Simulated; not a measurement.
## Cd2SO (ordering on wurtzite): the band gap by level of theory

All numbers come from a plane-wave code. Values at 0 K without nuclear motion; no magnetic order is allowed, and the phase may be a hypothetical one.

Structure: an ordered 4-atom cell of Cd2SO on the wurtzite lattice (P3m1), at its r2SCAN minimum. The symmetry is P3m1 (No. 156, trigonal); a = 3.859 Å, c = 6.353 Å in the conventional setting, 20.49 Å³ an atom. Around O lie 4 Cd at 2.18–2.30 Å; around S lie 4 Cd at 2.48–2.54 Å; around Cd lie 1 O at 2.18 Å and 3 S at 2.48 Å; around Cd lie 3 O at 2.30 Å and 1 S at 2.54 Å.

```
O S Cd
1.0
     3.85929    0.00000    0.00000
    -1.92964    3.34224    0.00000
     0.00000    0.00000    6.35344
O S Cd
1 1 2
Direct
  0.66667 0.33333 0.00493
  0.33333 0.66667 0.49144
  0.66667 0.33333 0.66136
  0.33333 0.66667 0.09227
```

Relaxed lattice by functional, symmetry kept:
```csv
functional,k mesh,a (Å),c (Å),volume (Å³/atom)
PBE,12×12×4,3.906,6.410,21.17
r2SCAN,12×12×4,3.859,6.353,20.49
```

On this one geometry the levels give:
```csv
level,k mesh,gap (eV),kind,edges,least direct gap (eV),rough cost
PBE,12×12×4,none (overlap 0.01),–,–,–,28 core-seconds
PBE+SOC,12×12×4,0.03,indirect,Γ → Γ–A (0.20),0.03,2.4 core-minutes
r2SCAN,12×12×4,0,–,–,–,50 core-seconds
HSE06,6×6×4,0.52,direct,Γ,0.52,5 core-minutes
```
All runs use a smearing of 0.02 eV.
Wave cutoffs: 420 eV, 500 eV (r2SCAN).
Points off the special ones are mesh points or PBE's searched band edges, reused at the other levels. Gaps under 0.1 eV (PBE+SOC) can't be told from a closed one: the bands may be in normal order or already inverted, which a gap's size doesn't show.
Costs come from shared machines and give only the order; PBE's includes the band path. The runs had 2 threads of Arm Neoverse V1 (shared host).

HSE06 gives a direct gap of 0.52 eV at Γ. PBE+SOC gives an indirect gap of 0.028 eV, from Γ to Γ–A (0.20 of the way from Γ); the least direct gap is 0.033 eV at Γ–A (0.20 of the way from Γ). (With 0.02 eV of smearing so small a gap leaves both edges partly filled, and it could close between the points sampled.) Least and direct gap differ so little that the kind isn't settled.

Direct and least gap lie within 0.04 eV at some levels, so the kind of gap isn't settled.

Only the levels marked +SOC include spin-orbit coupling.

The meshes of the hybrids are coarse, so their gaps aren't converged to the digits shown.
